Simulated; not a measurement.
**Structure search for MgCd2TeSe2**

All numbers below come from DFT PBE, scalar-relativistic, plane waves, PAW. All cells share a 420 eV cutoff and Γ-centred k meshes spaced at most about 0.3 Å⁻¹ (about 0.25 or finer for metals, 2π included). No spin polarisation.

The zero of energy is the elements' standard structures at the same level; no fitted shifts are applied.

All energies are static (0 K, no zero-point motion). The comparison covers the computed candidates alone. Spin–orbit coupling, which can matter for Te, is left out. The reference forms of Se and Te are held partly by dispersion forces, which this level lacks.

Invented guesses were relaxed alike, and ends that match in structure were merged. ΔE counts from the first row. Coordination counts Se or Te atoms around Cd and Mg (for each partner element, those within 1.25 times its shortest distance or 1.15 times the sum of covalent radii, where it is the nearest in units of that sum or under 1.3; the shortest distance is added where it is long for a bond). The ends were matched against large subsets of the Crystallography Open Database and the Materials Project, so a missing match doesn't prove that a structure is unreported.

| # | reached from | type and space group | atoms | Å³/atom | coordination | ΔE (meV/atom) | gap on mesh (eV) | in databases |
| --- | --- | --- | --- | --- | --- | --- | --- | --- |
| 1 | LiSmCu2P2 type (P-3m1) | P-3m1 (No. 164) | 6 | 24.4 | Mg 6, Cd 6 | 0 | 0.00 | no match |
| 2 | random cell | P-3m1 (No. 164) | 6 | 30.2 | Mg 2, Cd 6 | 345 | 0.00 | no match |
| 3 | random cell | P4/mmm (No. 123) | 6 | 32.2 | Mg 4, Cd 2 | 576 | 0.00 | no match |
| 4 | BaTi2As2O type (P4/mmm) | P4/mmm (No. 123) | 6 | 30.3 | Mg 2, Cd 4 from 3.2 Å | 624 | 0.00 | no match |

The lowest: Space group P-3m1 (No. 164), trigonal, a = 4.086 Å, c = 10.140 Å. Mg has 6 Se at 2.81 Å; Cd is surrounded by 3 Se at 2.88 Å and 3 Te at 3.02 Å; Te has 6 Cd at 3.02 Å; Se is surrounded by 3 Mg at 2.81 Å and 3 Cd at 2.88 Å. Its energy over the elements is −0.63 eV/atom. A negative formation energy is needed for stability but isn't enough: competing phases decide. An observed structure of this formula, if there is one, may be missing.

```cif
data_structure
_symmetry_space_group_name_H-M 'P 1'
_symmetry_Int_Tables_number 1
_cell_length_a 4.0858
_cell_length_b 4.0858
_cell_length_c 10.1396
_cell_angle_alpha 90.000
_cell_angle_beta 90.000
_cell_angle_gamma 120.000
_cell_volume 146.59
loop_
_atom_site_label
_atom_site_type_symbol
_atom_site_fract_x
_atom_site_fract_y
_atom_site_fract_z
_atom_site_occupancy
Mg1 Mg 0.00000 0.00000 0.50000 1
Cd1 Cd 0.66667 0.33333 0.81425 1
Cd2 Cd 0.33333 0.66667 0.18575 1
Te1 Te 0.00000 0.00000 0.00000 1
Se1 Se 0.66667 0.33333 0.34926 1
Se2 Se 0.33333 0.66667 0.65074 1
```

The second: Space group P-3m1 (No. 164), trigonal, a = 4.193 Å, c = 11.908 Å. Mg has 2 Se at 2.44 Å; Cd has 3 Se at 2.85 Å and 3 Te at 3.15 Å; Te has 6 Cd at 3.15 Å and 2 Se at 3.52 Å; around Se lie 1 Mg at 2.44 Å, 3 Cd at 2.85 Å and 1 Te at 3.52 Å. Counting Se or Te atoms around Cd and Mg, the first has Mg 6, Cd 6 and the second has Mg 2, Cd 6. Cells relaxed within their symmetry can be saddle points. Some types were kept out of the candidates beforehand, so the set may lack a known form.
